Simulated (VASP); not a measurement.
# Si2Ni in VASP: work function with PBE

Aim: the work function of Si2Ni with PBE.

Everything below comes from runs of VASP 6.6.1. Logs are shortened: lines on timing, memory, paths and dates and some standing lists are left out, and cuts for length are marked.

## 1. The slab as given

The cell holds a slab with vacuum, 3 atoms: a = 3.867 Å, b = 3.867 Å, c = 24.359 Å, α = 90.00°, β = 90.00°, γ = 120.00°.

The cell was built by a generator and needn't be a form met in nature.

## 2. Work function, PBE

Contents of INCAR:

```
SYSTEM = Si2Ni
PREC = Accurate ; ENCUT = 520
EDIFF = 1E-7 ; ISMEAR = 1
SIGMA = 0.1 ; LREAL = .False.
LASPH = .True. ; NELM = 150
ALGO = Normal ; ISIF = 2
LWAVE = .False. ; LCHARG = .True.
LDIPOL = .True. ; IDIPOL = 3
DIPOL = 0.5 0.5 0.500 ; GGA = PE
LVHAR = .True. ; LVACPOTAV = .True.
KPAR = 2
```

Contents of KPOINTS:

```
regular mesh
0
Gamma
  10 10 1
  0 0 0
```

Contents of POSCAR:

```
Si2Ni                                   
1.0
    3.8668983000      0.0000000000      0.0000000000
   -1.9334491000      3.3488322000      0.0000000000
    0.0000000000      0.0000000000     24.3587415900
  Si              Ni            
     2     1
Direct
     0.0000000000000000    0.0000000000000000    0.4766817559279946
     0.3333330000000032    0.6666669999999968    0.5233182440720053
     0.6666669999999968    0.3333330000000032    0.4999979299999993
```

Potentials or basis: VASP PAW PBE potentials, release 64 (Si, Ni).

Started as:

```
$ cat potpaw_PBE.64/Si/POTCAR potpaw_PBE.64/Ni/POTCAR > POTCAR
$ mpirun -np 2 vasp_std > vasp.out
```

OUTCAR:

```text
SYSTEM = Si2Ni
   PREC = Accurate
   ENCUT = 520
   EDIFF = 1E-7
   ISMEAR = 1
   LREAL = .False.
   LASPH = .True.
   NELM = 150
   ISIF = 2
   GGA = PE

 ion  position               nearest neighbor table
   1  0.000  0.000  0.477-   3 2.30   3 2.30   3 2.30   2 2.50   2 2.50   2 2.50
   2  0.333  0.667  0.523-   3 2.30   3 2.30   3 2.30   1 2.50   1 2.50   1 2.50
   3  0.667  0.333  0.500-   1 2.30   1 2.30   1 2.30   2 2.30   2 2.30   2 2.30

  LATTYP: Found a hexagonal cell.
 ALAT       =     3.8668983000
 C/A-ratio  =     6.2992971887

  Lattice vectors:

 A1 = (   3.8668983000,   0.0000000000,   0.0000000000)
 A2 = (  -1.9334491000,   3.3488322000,   0.0000000000)
 A3 = (   0.0000000000,   0.0000000000,  24.3587415900)

Analysis of symmetry for initial positions (statically):
=====================================================================
 Subroutine PRICEL returns:
 Original cell was already a primitive cell.

 Routine SETGRP: Setting up the symmetry group for a
 hexagonal supercell.

 Subroutine GETGRP returns: Found 12 space group operations
 (whereof  6 operations were pure point group operations)
 out of a pool of 24 trial point group operations.

The static configuration has the point symmetry C_3v.
 The point group associated with its full space group is D_3d.

Analysis of symmetry for dynamics (positions and initial velocities):
=====================================================================
 Subroutine PRICEL returns:
 Original cell was already a primitive cell.

 Routine SETGRP: Setting up the symmetry group for a
 hexagonal supercell.

 Subroutine GETGRP returns: Found 12 space group operations
 (whereof  6 operations were pure point group operations)
 out of a pool of 24 trial point group operations.

The dynamic configuration has the point symmetry C_3v.
 The point group associated with its full space group is D_3d.

 Subroutine INISYM returns: Found 12 space group operations
 (whereof  6 operations are pure point group operations),
 and found     1 'primitive' translations

----------------------------------------------------------------------------------------

                                     Primitive cell

  volume of cell :     315.4358

  direct lattice vectors                    reciprocal lattice vectors
     3.866898300  0.000000000  0.000000000     0.258605198  0.149305775  0.000000000
    -1.933449100  3.348832200  0.000000000     0.000000000  0.298611558  0.000000000
     0.000000000  0.000000000 24.358741590     0.000000000  0.000000000  0.041053024

  length of vectors
     3.866898300  3.866898308 24.358741590     0.298611558  0.298611558  0.041053024

  position of ions in fractional coordinates (direct lattice)
[... 91 lines left out ...]
  volume/ion in A,a.u.               =     105.15       709.56
  Fermi-wavevector in a.u.,A,eV,Ry     =   0.630273  1.191043  5.404833  0.397244
  Thomas-Fermi vector in A             =   1.692849
   LORBIT       =      0    0 simple, 1 ext, 2 COOP (PROOUT), +10 PAW based schemes
   GGA     = PE    functional components
   LHFCALC =     F    Hartree Fock is set to
   AEXX    =    0.0000 exact exchange contribution
   IVDW    =     0    specifies the selected vdW correction
   LEPSILON=     F    determine dielectric tensor
   LRPA    =     F    only Hartree local field effects (RPA)
 non-spin polarized calculation
 Methfessel and Paxton  Order N= 1 SIGMA  =   0.10
  energy-cutoff  :      520.00
  volume of cell :      315.44
 maximum number of plane-waves:      8541
 NGX is ok and might be reduce to    30
   NGX = 15   NGY = 15   NGZ = 91

 number of electron      18.0000006 magnetization

 dipolmoment           0.000000      0.000000      0.000194 electrons x Angstroem

 Free energy of the ion-electron system (eV)
  ---------------------------------------------------
  ext. energy  EPLUGINS =         0.00000000
  ---------------------------------------------------
  free energy    TOTEN  =       -15.66579490 eV

  energy without entropy =      -15.66004261  energy(sigma->0) =      -15.66387747

 E-fermi :  -2.6417     XC(G=0):  -2.1558

 val. band max:       -2.6540809285   @ k =   0.4000   0.2000   0.0000
 cond. band min:      -2.6360462666   @ k =   0.4000   0.1000   0.0000
 fundamental gap:      0.0180346619
 Fermi energy:        -2.6417030310

 k-point     1 :       0.0000    0.0000    0.0000
  band No.  band energies     occupation
      1     -14.4826      2.00000
      2      -7.4904      2.00000
      3      -7.2066      2.00000
      4      -7.2066      2.00000
      5      -5.0316      2.00000
      6      -4.9252      2.00000
      7      -4.9252      2.00000
      8      -1.4782     -0.00000
      9      -1.3859     -0.00000
     10      -1.3859     -0.00000
     11      -0.8450     -0.00000
     12      -0.5785      0.00000
     13      -0.5784      0.00000
[... 194 lines left out ...]
  band No.  band energies     occupation
      1     -11.4501      2.00000
      2     -10.6936      2.00000
      3      -8.3442      2.00000
      4      -6.0798      2.00000
      5      -5.8789      2.00000
      6      -5.3431      2.00000
      7      -5.2238      2.00000
      8      -4.5601      2.00000
      9      -2.8190      2.03099
     10      -2.3634     -0.00060
     11      -1.2188     -0.00000
     12       2.2527      0.00000
     13       2.8458      0.00000

------------------------ aborting loop because EDIFF is reached ----------------------------------------

  FORCE on cell =-STRESS in cart. coord.  units (eV):
  Direction    XX          YY          ZZ          XY          YZ          ZX
  --------------------------------------------------------------------------------------
  -------------------------------------------------------------------------------------
  Total       -0.4626147     -0.4626147     -0.0030706     -0.0000000      0.0000000     -0.0000000
  in kB       -2.3497357     -2.3497357     -0.0155963     -0.0000000      0.0000000     -0.0000000
  external PRESSURE =      -1.5716892 kB  Pullay stress =       0.0000000 kB

 VOLUME and BASIS-vectors are now :
 -----------------------------------------------------------------------------
  energy-cutoff  :      520.00
  volume of cell :      315.44
      direct lattice vectors                 reciprocal lattice vectors
     3.866898300  0.000000000  0.000000000     0.258605198  0.149305775  0.000000000
    -1.933449100  3.348832200  0.000000000     0.000000000  0.298611558  0.000000000
     0.000000000  0.000000000 24.358741590     0.000000000  0.000000000  0.041053024

 POSITION                                       TOTAL-FORCE (eV/Angst)
 -----------------------------------------------------------------------------------
      0.00000      0.00000     11.61137         0.000000      0.000000     -0.000075
     -0.00000      2.23256     12.74737        -0.000000      0.000000      0.000075
      1.93345      1.11628     12.17932         0.000000      0.000000      0.000000
 -----------------------------------------------------------------------------------
    total drift:                               -0.000278      0.000161      0.022678

  FREE ENERGIE OF THE ION-ELECTRON SYSTEM (eV)
  ---------------------------------------------------
  free  energy   TOTEN  =       -15.6657948974 eV

  energy  without entropy=      -15.6600426123  energy(sigma->0) =      -15.66387747

 vacuum level on the upper side and lower side of the slab         1.815         1.813
```

OSZICAR:

```text
N       E                     dE             d eps       ncg     rms          rms(c)
DAV:   1     0.983715638579E+02    0.98372E+02   -0.55026E+03   364   0.948E+02
DAV:   2    -0.964277448815E+01   -0.10801E+03   -0.10322E+03   459   0.224E+02
DAV:   3    -0.173408908946E+02   -0.76981E+01   -0.75919E+01   439   0.682E+01
[... 17 lines left out ...]
DAV:  21    -0.156657859842E+02   -0.26265E-04   -0.19036E-06   439   0.611E-03    0.818E-04
DAV:  22    -0.156657924552E+02   -0.64710E-05   -0.26793E-07   431   0.286E-03    0.822E-04
DAV:  23    -0.156657943389E+02   -0.18837E-05   -0.60720E-08   353   0.291E-03    0.324E-04
DAV:  24    -0.156657948173E+02   -0.47840E-06   -0.14805E-08   368   0.802E-04    0.220E-04
DAV:  25    -0.156657948974E+02   -0.80086E-07   -0.25035E-09   350   0.477E-04
   1 F= -.15665795E+02 E0= -.15663877E+02  d E =-.575229E-02
```

stdout:

```text
POSCAR found type information on POSCAR SiNi
 POSCAR found :  2 types and       3 ions
 scaLAPACK will be used
 LDA part: xc-table for (Slater+PW92), standard interpolation
 POSCAR, INCAR and KPOINTS ok, starting setup
 FFT: planning ... GRIDC
 FFT: planning ... GRID_SOFT
 FFT: planning ... GRID
 WAVECAR not read
 entering main loop
 -----------------------------------------------------------------------------
|                                                                             |
|           W    W    AA    RRRRR   N    N  II  N    N   GGGG   !!!           |
|           W    W   A  A   R    R  NN   N  II  NN   N  G    G  !!!           |
|           W    W  A    A  R    R  N N  N  II  N N  N  G       !!!           |
|           W WW W  AAAAAA  RRRRR   N  N N  II  N  N N  G  GGG   !            |
|           WW  WW  A    A  R   R   N   NN  II  N   NN  G    G                |
|           W    W  A    A  R    R  N    N  II  N    N   GGGG   !!!           |
|                                                                             |
|     Did not find any points to average over, which means that no vacuum     |
|     field-free region was found. Please increase the size of  your cell     |
|     in the dimension of the dipole correction to obtain accurate            |
|     workfunction values.                                                    |
|                                                                             |
 -----------------------------------------------------------------------------
```

Wall time 43 s (2 MPI ranks of AMD EPYC 9R45 (Zen 5), shared host); peak memory 0.39 GiB.

Results:

```
Free energy                     : -15.6658 eV
Band gap on the k mesh          : none (metal or under the smearing width)
Work function of the upper face : 4.46 eV
Work function of the lower face : 4.45 eV
```

Levels at points of the mesh, in eV from the Fermi level:
| k point | band 6 | band 7 | band 8 | band 9 | band 10 | band 11 | band 12 | band 13 |
| --- | --- | --- | --- | --- | --- | --- | --- | --- |
| (0.00, 0.00, 0.00) | -2.28 | -2.28 | 1.16 | 1.26 | 1.26 | 1.80 | 2.06 | 2.06 |
| (0.50, 0.00, 0.00) | -2.98 | -2.35 | -1.96 | -1.09 | -0.23 | 2.01 | 2.95 | 5.53 |

Spin polarisation is off, so any magnetic state and its effect on volume and gap are missing.
